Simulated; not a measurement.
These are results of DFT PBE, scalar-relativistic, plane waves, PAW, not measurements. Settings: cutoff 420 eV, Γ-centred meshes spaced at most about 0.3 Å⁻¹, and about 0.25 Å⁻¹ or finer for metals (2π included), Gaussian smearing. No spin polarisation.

These are static total energies at zero pressure.

Compare these two cells of Zn₅S₃O₂, each relaxed at this level.

A.

```yaml
crystal:
  lattice:
    - [-1.73228, 1.73228, 12.63215]
    - [1.73228, -1.73228, 12.63215]
    - [1.73228, 1.73228, -12.63215]
  atoms:
    - { symbol: Zn, position: [0.66663, 0.66663, 0.00000] }
    - { symbol: Zn, position: [0.33337, 0.33337, 0.00000] }
    - { symbol: Zn, position: [0.90774, 0.90774, 0.00000] }
    - { symbol: Zn, position: [0.50000, 0.50000, 0.00000] }
    - { symbol: Zn, position: [0.09226, 0.09226, 0.00000] }
    - { symbol: S, position: [0.81508, 0.81508, 0.00000] }
    - { symbol: S, position: [0.00000, 0.00000, 0.00000] }
    - { symbol: S, position: [0.18492, 0.18492, 0.00000] }
    - { symbol: O, position: [0.41286, 0.41286, 0.00000] }
    - { symbol: O, position: [0.58715, 0.58715, 0.00000] }
```

B.

```yaml
crystal:
  lattice:
    - [1.70779, 0.98600, 13.70736]
    - [-1.70779, 0.98600, 13.70736]
    - [0.00000, -1.97199, 13.70736]
  atoms:
    - { symbol: Zn, position: [0.38933, 0.38933, 0.38933] }
    - { symbol: Zn, position: [0.00000, 0.00000, 0.00000] }
    - { symbol: Zn, position: [0.61067, 0.61067, 0.61067] }
    - { symbol: Zn, position: [0.20374, 0.20374, 0.20374] }
    - { symbol: Zn, position: [0.79626, 0.79626, 0.79626] }
    - { symbol: S, position: [0.90732, 0.90732, 0.90732] }
    - { symbol: S, position: [0.50000, 0.50000, 0.50000] }
    - { symbol: S, position: [0.09268, 0.09268, 0.09268] }
    - { symbol: O, position: [0.69424, 0.69424, 0.69424] }
    - { symbol: O, position: [0.30576, 0.30576, 0.30576] }
```

Problem. Which is lower in energy, and by how much?

Solution. They are level within the accuracy (5 meV/atom apart, with A the lower in these runs). A has S and O ordered on rock salt sites, space group I4/mmm (No. 139), 15.2 Å³/atom and no gap on its mesh; B has S and O ordered on rock salt sites, space group R-3m (No. 166), 13.8 Å³/atom and no gap. Counting O or S atoms around Zn (for each partner element, those within 1.25 times its shortest distance or 1.15 times the sum of covalent radii, where it is the nearest in units of that sum or under 1.3; the shortest distance is added where it exceeds 1.18 times the sum of covalent radii; a slash parts the counts of unlike sites), A has Zn 2/5/6 and B has Zn 6/6 from 2.3 Å. In A, Zn on a site of symmetry 4mm is surrounded by 1 O at 2.01 Å and 4 S at 2.49 Å; S on a site of symmetry 4mm is surrounded by 1 Zn at 2.34 Å and 4 Zn at 2.49 Å; O is surrounded by 1 Zn at 2.01 Å, 1 Zn at 2.20 Å and 4 Zn at 2.45 Å; 3 more sites not described. In B, Zn on a site of symmetry 3m is surrounded by 3 O at 2.29 Å and 3 S at 2.48 Å; around S on a site of symmetry 3m lie 6 Zn at 2.48–2.49 Å; O is surrounded by 6 Zn at 2.27–2.29 Å; 3 more sites not described. Both come from invented guesses. Shaken at random and relaxed again, A falls into a cell with S and O ordered on zinc blende sites, space group Imm2 (No. 44), 295 meV/atom lower and the lowest form computed, so it is a saddle point or a shallow minimum.

For metals, differences of a few meV/atom aren't resolved. Weakly bound directions are ill-defined at this level, which has no dispersion term (I4/mmm), and this can change margins and order among such cells. The zero gap of I4/mmm, R-3m may come from the functional, which often closes small gaps. Cells without such a test can be saddle points. Some candidate types were left out of the draw beforehand, so a known form may be missing.
